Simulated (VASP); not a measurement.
# BAs: Bader charges

BAs, F-43m (no. 216), 2 atoms in the cell. R2SCAN, Bader analysis of the density; PAW potentials As, B (PBE set).

## Input

INCAR:
```
ALGO = Normal ; EDIFF = 1E-6
ENCUT = 700 ; ISMEAR = 0
KPAR = 2 ; LAECHG = T
LASPH = T ; LCHARG = T
LMIXTAU = T ; LORBIT = 11
LREAL = F ; LWAVE = F
METAGGA = R2SCAN ; NBANDS = 11
NELM = 120 ; NGXF = 108
NGYF = 108 ; NGZF = 108
PREC = Accurate ; SIGMA = 0.02
```

KPOINTS:
```
Automatic mesh
0
Gamma
  14 14 14
  0 0 0
```

POSCAR:
```
BAs
1.0
    0.0000000000      2.3885000000      2.3885000000
    2.3885000000      0.0000000000      2.3885000000
    2.3885000000      2.3885000000      0.0000000000
As B
1 1
Direct
    0.7500000000      0.7500000000      0.7500000000
    0.0000000000      0.0000000000      0.0000000000
```

Commands:
```
cat potpaw_PBE.64/As/POTCAR potpaw_PBE.64/B/POTCAR > POTCAR
mpirun -np 2 vasp_std > vasp.out
# then, outside VASP: Bader regions from AECCAR0 + AECCAR2, electrons from CHGCAR
```

## Result

Charges by Bader's zero-flux regions and, for comparison, by nearest-atom cells:

| Atom | Bader charge (e) | Bader volume (Å³) | Nearest-atom charge (e) |
|---|---|---|---|
| As1 | -0.172 | 18.42 | +0.912 |
| B2 | +0.172 | 8.84 | -0.912 |

Limits: the charges usually drift with the spacing of the fine grid, so the finest grid run can still be off by some thousandths to hundredths of an electron.

VASP 6.6.1 took 83 s on 2 cores (Intel Xeon 6975P-C (Granite Rapids)), a shared host.
